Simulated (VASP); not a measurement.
A run of VASP 6.6.1 is set up as follows.

File POSCAR:

```
YSb
1.0
    3.8047715497      0.0000000000      0.0000000000
    0.0000000000      3.8047715497      0.0000000000
    0.0000000000      0.0000000000      3.8047715497
Y Sb
1 1
Direct
    0.0000000000      0.0000000000      0.0000000000
    0.5000000000      0.5000000000      0.5000000000
```

Contents of INCAR.step1:

```
PREC = Accurate ; ENCUT = 600
ISMEAR = -1 ; SIGMA = 0.02
LREAL = False ; LASPH = True
NELM = 100 ; GGA = PE
ALGO = Normal ; EDIFF = 1E-4
LWAVE = True ; LCHARG = False
```

Contents of INCAR.step2:

```
PREC = Accurate ; ENCUT = 600
EDIFF = 1E-6 ; ISMEAR = -1
SIGMA = 0.02 ; LREAL = False
LASPH = True ; NELM = 100
ALGO = Normal ; ISIF = 3
LWAVE = False ; LCHARG = False
METAGGA = R2SCAN ; LMIXTAU = True
IBRION = 2 ; NSW = 80
EDIFFG = -0.005 ; ISTART = 1
```

Contents of KPOINTS:

```
regular mesh
0
Gamma
  6 6 6
```

Potentials or basis: VASP PAW PBE potentials, release 64 (Y_sv, Sb).

Command:

```bash
$ cat potpaw_PBE.64/Y_sv/POTCAR potpaw_PBE.64/Sb/POTCAR > POTCAR
$ cp INCAR.step1 INCAR
$ mpirun -np 1 vasp_std > vasp.out
$ cp INCAR.step2 INCAR
$ mpirun -np 1 vasp_std > vasp.out
```

(1) Predict the relaxed cell.

(2) Predict the space group after relaxing (to 0.05 Å).

(3) Predict the band gap on the k mesh.

## Answers

(1) a = 3.805 Å, b = 3.805 Å, c = 3.805 Å, α = 90.00°, β = 90.00°, γ = 90.00°.

(2) Pm-3m (No. 221).

(3) none (metal or under the smearing width).

Cost: the r2SCAN cell relaxation behind this (2 atoms in its input) took 80 s (wall time) on one MPI rank of AMD EPYC 9R45 (Zen 5). The host was shared, so the time is rough.
